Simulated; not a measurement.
The elements of this relaxed trial crystal are hidden behind letters.

```
lattice vectors (Å)
   4.7296    0.0000    0.0000
   0.0000    4.7296    0.0000
   0.0000    0.0000    7.1358
fractional positions
X 0.0000 0.5000 0.7800
X 0.5000 0.0000 0.7800
X 0.0000 0.5000 0.2200
X 0.5000 0.0000 0.2200
Z 0.0000 0.0000 0.0000
Q 0.5000 0.5000 0.5000
```

Computed with DFT PBE, scalar-relativistic, plane waves, PAW. The final run on the 6-atom cell used 420 eV, a Γ-centred 8×8×6 mesh, 0.10 eV smearing and no spin polarisation.

- Space group: P4/mmm (No. 123)
- Conventional cell: a = 4.730 Å, c = 7.136 Å
- Volume per atom: 26.60 Å³
- Density: 7.63 g/cm³
- Formation energy: −0.28 eV/atom
- Gap on the 8×8×6 mesh of the 6-atom cell: 0 eV (a metal)

Energies are uncorrected and count from the elements' standard states at the same level.

Question: X is a p-block element of period 5, Z is a d-block element of period 6 and Q is a p-block element of period 4. Which elements are they?

Answer: X = In, Z = Pt, Q = Se, so the formula is In4PtSe. Density times volume gives a mean mass of 7.63 × 26.60/1.6605 = 122.2 u per atom, and this set has 122.2 u. Around In lie 2 Pt at 2.84 Å, 2 Se at 3.10 Å, 1 In at 3.14 Å and 4 In at 3.34 Å; Pt is surrounded by 8 In at 2.84 Å; Se has 8 In at 3.10 Å. Other sets within the hints have nearly the same mass, so mass alone doesn't settle it; this one was computed.

These runs have no spin–orbit coupling, which can matter for Pt. Symmetry constrained the relaxation, so the result can be a saddle point.

Wall times with 6 atoms in the input, where recorded: PBE single point (2 runs), 35 to 44 s each; PBE cell relaxation (2 runs), 43 s to 3.8 min each. They ran on one thread of Intel Xeon Platinum 8259CL (Skylake/Cascade Lake). Launch command: `dft run input.yaml --threads 1 --pin off --max-ram 2560MiB --backend cpu --events-out ev --progress --plain --runs-dir out`. The times give a sense of scale, and aren't a controlled comparison. The hosts were shared with other jobs. The program was a development build.
